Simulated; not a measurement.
# Ga2SnSe4: competing structures

Computed with an electronic-structure code, DFT PBE, scalar-relativistic, plane waves, PAW. All cells share a 420 eV cutoff and Γ-centred k meshes spaced at most about 0.3 Å⁻¹ (about 0.25 or finer for metals, 2π included). No spin polarisation.

Formation energies are uncorrected and refer to the elements' standard structures at the same level. The references include grey tin.

All energies are static (0 K, no zero-point motion). Larger cells and other orderings weren't all tried, so the list isn't exhaustive. Kohn–Sham gaps at this level usually fall short of measured ones. The zero gap of P2/m may come from the functional, which often closes small gaps. The reference form of Se is held partly by dispersion forces, which this level lacks.

Invented guesses were relaxed alike, and ends that match in structure were merged. ΔE counts from the first row. Coordination counts Se atoms around Ga and Sn (those within 1.25 times the shortest such distance or 1.15 times the sum of covalent radii, 1.27 where that leaves under three; a plus sign parts nearer from farther groups; the shortest distance is added where it exceeds 1.18 times the sum of covalent radii). The ends were matched against large subsets of the Crystallography Open Database and the Materials Project, so a missing match doesn't prove that a structure is unreported.

```csv
#,reached from,type and space group,atoms,Å³/atom,coordination,ΔE (meV/atom),gap on mesh (eV),in databases
1,a cell proposed by chemical analogy,I422 (No. 97),7,26.4,"Ga 4, Sn 8 from 3.2 Å",0,1.34,no match
2,a cell proposed by chemical analogy,I-4 (No. 82),7,28.0,"Ga 4, Sn 4+4",9,1.34,no match
3,SrIn2Te4 type (I4/m),I4/m (No. 87),7,28.3,"Ga 4, Sn 4",52,0.40,no match
4,a cell proposed by chemical analogy,I-42m (No. 121),7,30.3,"Ga 4, Sn 4",60,0.51,no match
5,Cu2HgI4 type (P-42m),P-42m (No. 111),7,30.6,"Ga 4, Sn 4",61,0.28,no match
6,CaDy2Te4 type (P2/m),P2/m (No. 10),7,24.8,"Ga 6, Sn 6",115,0.00,no match
```

The lowest: Space group I422 (No. 97), tetragonal, a = 7.662 Å, c = 6.293 Å. Ga has 4 Se at 2.45 Å, 2 Ga at 3.15 Å and 2 Sn at 3.83 Å; Sn has 8 Se at 3.24 Å and 4 Ga at 3.83 Å; around Se lie 2 Ga at 2.45 Å and 2 Sn at 3.24 Å. Its energy over the elements is −0.509 eV/atom. A negative formation energy is needed for stability but isn't enough: competing phases decide. An observed structure of this formula, if there is one, may be missing.

```cif
data_structure
_symmetry_space_group_name_H-M 'P 1'
_symmetry_Int_Tables_number 1
_cell_length_a 6.2651
_cell_length_b 6.2651
_cell_length_c 6.2651
_cell_angle_alpha 104.611
_cell_angle_beta 104.611
_cell_angle_gamma 119.702
_cell_volume 184.71
loop_
_atom_site_label
_atom_site_type_symbol
_atom_site_fract_x
_atom_site_fract_y
_atom_site_fract_z
_atom_site_occupancy
Ga1 Ga 0.00000 0.50000 0.50000 1
Ga2 Ga 0.50000 0.00000 0.50000 1
Sn1 Sn 0.00000 0.00000 0.00000 1
Se1 Se 0.07645 0.92355 0.50000 1
Se2 Se 0.42355 0.57645 0.50000 1
Se3 Se 0.92355 0.42355 0.84710 1
Se4 Se 0.57645 0.07645 0.15290 1
```

The second: Space group I-4 (No. 82), tetragonal, a = 6.682 Å, c = 8.778 Å. Ga on its first site is surrounded by 4 Se at 2.44 Å; around Ga on its second site lie 4 Se at 2.45 Å; Sn is surrounded by 4 Se at 3.02 Å and 4 Se at 3.65 Å; around Se lie 2 Ga at 2.44–2.45 Å and 1 Sn at 3.02 Å. Counting Se atoms around Ga and Sn, the first has Ga 4, Sn 8 from 3.2 Å and the second has Ga 4, Sn 4+4. Cells relaxed within their symmetry can be saddle points. Some types were kept out of the candidates beforehand, so the set may lack a known form.
